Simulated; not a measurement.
Computed with DFT PBE, scalar-relativistic, plane waves, PAW. Settings: cutoff 420 eV, Γ-centred meshes spaced at most about 0.3 Å⁻¹, and about 0.25 Å⁻¹ or finer for metals (2π included), Gaussian smearing. No spin polarisation in the final relaxations.

Temperature and zero-point effects are left out.

Two relaxed structures of Si:

A.

```
CELL_PARAMETERS angstrom
0.00000 2.73510 2.73510
2.73510 0.00000 2.73510
2.73510 2.73510 0.00000
ATOMIC_POSITIONS crystal
Si 0.50000 0.50000 0.50000
Si 0.75000 0.75000 0.75000
```

B.

```
CELL_PARAMETERS angstrom
5.82361 0.00000 0.00000
0.00000 5.76645 0.00000
0.00000 0.00000 5.54495
ATOMIC_POSITIONS crystal
Si 0.45010 0.00000 0.70390
Si 0.04990 0.00000 0.70390
Si 0.54990 0.00000 0.29610
Si 0.95010 0.00000 0.29610
Si 0.00000 0.29294 0.00000
Si 0.50000 0.70706 0.00000
Si 0.00000 0.70706 0.00000
Si 0.50000 0.29294 0.00000
```

**Question.** Which form is favoured at zero pressure, and by what margin per atom?

**Answer.** A is lower, by 0.47 eV/atom. A has the diamond type, space group Fd-3m (No. 227), 20.5 Å³/atom and a gap of 0.65 eV on its mesh; B has space group Pmma (No. 51), 23.3 Å³/atom and no gap. Counting all near atoms (those within 1.25 times the shortest such distance or 1.15 times the sum of covalent radii; a plus sign parts nearer from farther groups; a slash parts the counts of unlike sites), A has Si 4 and B has Si 4/3+2. The denser one is the lower, and pressure would at first widen the difference. In A, around Si lie 4 Si at 2.37 Å. In B, around Si on a site of symmetry m lie 4 Si at 2.33–2.37 Å; Si on a site of symmetry 2 has 3 Si at 2.37–2.39 Å. Both come from invented guesses. The part of the Crystallography Open Database at hand lists Si in space groups No. 64, 74, 164, 191, 194 and others; sharing a group (Fd-3m) doesn't make a cell the listed structure.

Kohn–Sham gaps at this level usually fall short of measured ones. With atoms moved at random, Fd-3m came back. Other cells relaxed within their symmetry can be saddle points.

Run times: of two of the runs behind this (PBE cell relaxation; inputs of 4 to 8 atoms), the shorter needed 9.9 s of wall time and the longer 6.2 min, on one thread of Arm Neoverse V1. Launch command: `dft run input.yaml --threads 1 --pin off --max-ram 2560MiB --backend cpu --events-out ev --progress --plain --runs-dir out`. The hosts were shared with other jobs. The program was a development build.
